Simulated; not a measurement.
Method: DFT PBE, scalar-relativistic, plane waves, PAW. Settings: cutoff 420 eV, Γ-centred meshes spaced at most about 0.3 Å⁻¹, and about 0.25 Å⁻¹ or finer for metals (2π included), Gaussian smearing. No spin polarisation.

Temperature and zero-point effects are left out.

Two relaxed structures of Ba₃As₂:

A.

```xyz
10
Lattice="4.8649 0.0000 0.0000 -2.4325 4.2131 0.0000 0.0000 0.0000 21.8982" Properties=species:S:1:pos:R:3 pbc="T T T"
Ba    0.0000    2.8088   19.9151
Ba    0.0000    2.8088   12.9323
Ba    2.4325    1.4044    1.9831
Ba    2.4325    1.4044    8.9660
Ba    0.0000    2.8088    5.4746
Ba    2.4325    1.4044   16.4237
As    0.0000    0.0000    3.3904
As    0.0000    0.0000    7.5588
As    0.0000    0.0000   18.5079
As    0.0000    0.0000   14.3395
```

B.

```xyz
5
Lattice="4.0401 2.3326 3.9445 -4.0401 2.3326 3.9445 0.0000 -4.6651 3.9445" Properties=species:S:1:pos:R:3 pbc="T T T"
Ba    1.6901    2.3326    3.9445
Ba   -2.8651    0.2974    3.9445
Ba    1.1750   -2.6300    3.9445
As    0.0000    0.0000    9.4568
As    0.0000    0.0000    2.3766
```

Problem. Which is lower in energy, and by how much?

Solution. B is lower, by 9 meV/atom. A has space group P6_3/mmc (No. 194), 44.9 Å³/atom and no gap on its mesh; B has space group R32 (No. 155), 44.6 Å³/atom and a gap of 0.50 eV. Counting As atoms around Ba (those within 1.25 times the shortest such distance or 1.15 times the sum of covalent radii; a slash parts the counts of unlike sites), A has Ba 3/6 and B has Ba 4. In A, around Ba on a site of symmetry 3m lie 3 As at 3.14 Å; around Ba on a site of symmetry -6m2 lie 6 As at 3.50 Å; As has 3 Ba at 3.14 Å and 3 Ba at 3.50 Å. In B, Ba is surrounded by 4 As at 3.28–3.34 Å and 4 Ba at 3.99–4.07 Å; As has 6 Ba at 3.28–3.34 Å. Both come from invented guesses. The lowest form computed isn't among them: it has space group P-3m1 (No. 164), 38.5 Å³/atom and lies 112 meV/atom below the best shown.

For metals, differences of a few meV/atom aren't resolved. Kohn–Sham gaps at this level usually fall short of measured ones. The zero gap of P6_3/mmc may come from the functional, which often closes small gaps. Cells relaxed within their symmetry can be saddle points. Some types were kept out of the candidates beforehand, so the set may lack a known form.
